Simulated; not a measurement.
**TlSbTe2: phonons and Grüneisen parameters**

Aim: phonons by finite displacements on a 1×1×1 mesh of wavevectors, at three volumes, and the mode Grüneisen parameters. Runs: cell and atoms relaxed (PAW); volume scaled by 0.970, atoms relaxed (PAW); volume scaled by 1.030, atoms relaxed (PAW); reference run (PAW); volume scaled by 0.970 (PAW); volume scaled by 1.030 (PAW); mode Grüneisen parameters (PAW).

Program: an electronic-structure code. Level of theory: DFT PBEsol, frozen-core PAW, scalar-relativistic unless said. These are calculated values, not measurements.

3 further runs of the same task are left out: 3 set aside as unsound or not needed. Runs told in other sessions of the task aren't counted.

### 1 Starting point

The structure is trigonal, space group R-3m (No. 166). The conventional cell has a = 4.425 Å, b = 4.425 Å, c = 23.303 Å, α = 90.00°, β = 90.00°, γ = 120.00°. Tl (site symmetry -3m) is surrounded by 6 Te at 3.31 Å. Sb (site symmetry -3m) has 6 Te at 3.11 Å in its first shell of neighbours. Around Te (site symmetry 3m) lie 3 Sb at 3.11 Å and 3 Tl at 3.31 Å.

As a file:

```xyz
4
Lattice="2.2125 1.2774 7.7677 -2.2125 1.2774 7.7677 0.0000 -2.5548 7.7677" Properties=species:S:1:pos:R:3 pbc="T T T"
Tl    0.0000    0.0000    0.0000
Sb    0.0000    0.0000   11.6515
Te    0.0000    0.0000    5.6626
Te    0.0000    0.0000   17.6404
```

Cartesian axes are those of the input's lattice vectors. The structure goes back to a database entry.

### 2 Cell and atoms relaxed, PAW

input.yaml

```yaml
crystal:
  lattice:
    - [2.21250000001, 1.27738747059, 7.7676666667]
    - [-2.21250000001, 1.27738747059, 7.7676666667]
    - [0.0, -2.55477494118, 7.7676666667]
  atoms:
    - { symbol: Tl, position: [0.0, 0.0, 0.0] }
    - { symbol: Sb, position: [0.5, 0.5, 0.5] }
    - { symbol: Te, position: [0.243, 0.243, 0.243] }
    - { symbol: Te, position: [0.757, 0.757, 0.757] }
kpoints:
  mp_grid: { grid: [8, 8, 8] }
scf:
  occupations: { method: fermi_dirac, width: 0.08 }
hamiltonian:
  xc: pbesol
  pseudopotentials: { kind: paw }
relax:
  f_tol: 0.002
  max_steps: 80
  cell: {}
output:
  forces: true
  stress: true
```

Started as:

```sh
$ dft run input.yaml --threads 1 --pin off --max-ram 3072MiB --backend cpu --events-out ev --progress --plain --runs-dir out
```

### 4 Volume scaled by 0.970, atoms relaxed, PAW

input.yaml

```yaml
crystal:
  lattice:
    - [2.18630791826, 1.26226546514, 7.58721481956]
    - [-2.18630791826, 1.26226546514, 7.58721481956]
    - [0.0, -2.52453093028, 7.58721481956]
  atoms:
    - { symbol: Tl, position: [0.0, 0.0, 0.0] }
    - { symbol: Sb, position: [0.5, 0.5, 0.5] }
    - { symbol: Te, position: [0.241071242919, 0.241071242919, 0.241071242919] }
    - { symbol: Te, position: [0.758928757081, 0.758928757081, 0.758928757081] }
kpoints:
  mp_grid: { grid: [8, 8, 8] }
scf:
  occupations: { method: fermi_dirac, width: 0.08 }
hamiltonian:
  xc: pbesol
  pseudopotentials: { kind: paw }
relax:
  f_tol: 0.002
  max_steps: 80
output:
  forces: true
  stress: true
```

### 5 Volume scaled by 1.030, atoms relaxed, PAW

input.yaml, as its differences from that of step 4:

```diff
@@ -2,5 +2,5 @@
   lattice:
-    - [2.18630791826, 1.26226546514, 7.58721481956]
-    - [-2.18630791826, 1.26226546514, 7.58721481956]
-    - [0.0, -2.52453093028, 7.58721481956]
+    - [2.23048765804, 1.28777264979, 7.74053319414]
+    - [-2.23048765804, 1.28777264979, 7.74053319414]
+    - [0.0, -2.57554529958, 7.74053319414]
   atoms:
@@ -23 +23,5 @@
   stress: true
+  write_density: true
+  write_potential: true
+  elf: true
+  volumetric_format: npy
```

### 6 Reference run, PAW

input.yaml

```yaml
crystal:
  lattice:
    - [2.20861872368, 1.27514661465, 7.66464072654]
    - [-2.20861872368, 1.27514661465, 7.66464072654]
    - [0.0, -2.55029322931, 7.66464072654]
  atoms:
    - { symbol: Tl, position: [0.0, 0.0, 0.0] }
    - { symbol: Sb, position: [0.5, 0.5, 0.5] }
    - { symbol: Te, position: [0.241071242919, 0.241071242919, 0.241071242919] }
    - { symbol: Te, position: [0.758928757081, 0.758928757081, 0.758928757081] }
kpoints:
  mp_grid: { grid: [8, 8, 8] }
scf:
  occupations: { method: fermi_dirac, width: 0.08 }
hamiltonian:
  xc: pbesol
  pseudopotentials: { kind: paw }
phonons:
  supercell: [1, 1, 1]
```

### 7 Volume scaled by 0.970, PAW

input.yaml

```yaml
crystal:
  lattice:
    - [2.18630791826, 1.26226546514, 7.58721481956]
    - [-2.18630791826, 1.26226546514, 7.58721481956]
    - [0.0, -2.52453093028, 7.58721481956]
  atoms:
    - { symbol: Tl, position: [0.0, 0.0, 0.0] }
    - { symbol: Sb, position: [0.5, 0.5, 0.5] }
    - { symbol: Te, position: [0.242049153373, 0.242049153373, 0.242049153373] }
    - { symbol: Te, position: [0.757950846627, 0.757950846627, 0.757950846627] }
kpoints:
  mp_grid: { grid: [8, 8, 8] }
scf:
  occupations: { method: fermi_dirac, width: 0.08 }
hamiltonian:
  xc: pbesol
  pseudopotentials: { kind: paw }
phonons:
  supercell: [1, 1, 1]
```

### 8 Volume scaled by 1.030, PAW

input.yaml

```yaml
crystal:
  lattice:
    - [2.23048765804, 1.28777264979, 7.74053319414]
    - [-2.23048765804, 1.28777264979, 7.74053319414]
    - [0.0, -2.57554529958, 7.74053319414]
  atoms:
    - { symbol: Tl, position: [0.0, 0.0, 0.0] }
    - { symbol: Sb, position: [0.5, 0.5, 0.5] }
    - { symbol: Te, position: [0.240107481415, 0.240107481415, 0.240107481415] }
    - { symbol: Te, position: [0.759892518585, 0.759892518585, 0.759892518585] }
kpoints:
  mp_grid: { grid: [8, 8, 8] }
scf:
  occupations: { method: fermi_dirac, width: 0.08 }
hamiltonian:
  xc: pbesol
  pseudopotentials: { kind: paw }
phonons:
  supercell: [1, 1, 1]
```

(Steps that only read results are left out.)

Q: Predict the outcome of this session. Wanted: highest mode on the mesh, without the LO shift; optical modes at Γ.

The runs gave:

| quantity | value |
| --- | --- |
| highest mode on the mesh, without the LO shift (PAW) | 132 cm⁻¹ |
| optical modes at Γ | 51 (A2u), 51 (Eu), 68 (Eu), 101 (Eg), 107 (A1g), 132 (A2u) cm⁻¹ |
| mean Grüneisen parameter at 300 K (PAW) | 2.38 |

No mode at Γ is unstable, and no other wavevector was sampled; the highest lies at 132 cm⁻¹ by PAW. Weighted by heat capacity at 300 K the mean Grüneisen parameter of the sampled modes is 2.38; optical modes at Γ alone don't fix the expansion. Each set of modes is computed in the harmonic approximation. Cautions: frozen-core PAW files fitted under PBE, their cores solved anew for the functional of the run; responses of metals move with mesh and smearing; no spin-orbit coupling on heavy atoms; zone-boundary modes aren't tested.

Wall time of the runs, where recorded: PBEsol relaxation (3 runs, 4 atoms), 11 to 46 s each; PBEsol phonon run (3 runs), 64 to 68 s each. They ran on one thread of AMD EPYC 9R45 (Zen 5) or Intel Xeon Platinum 8488C (Sapphire Rapids). Each time covers all that its run computed. The hosts were shared, so the times are rough. The program was a development build.
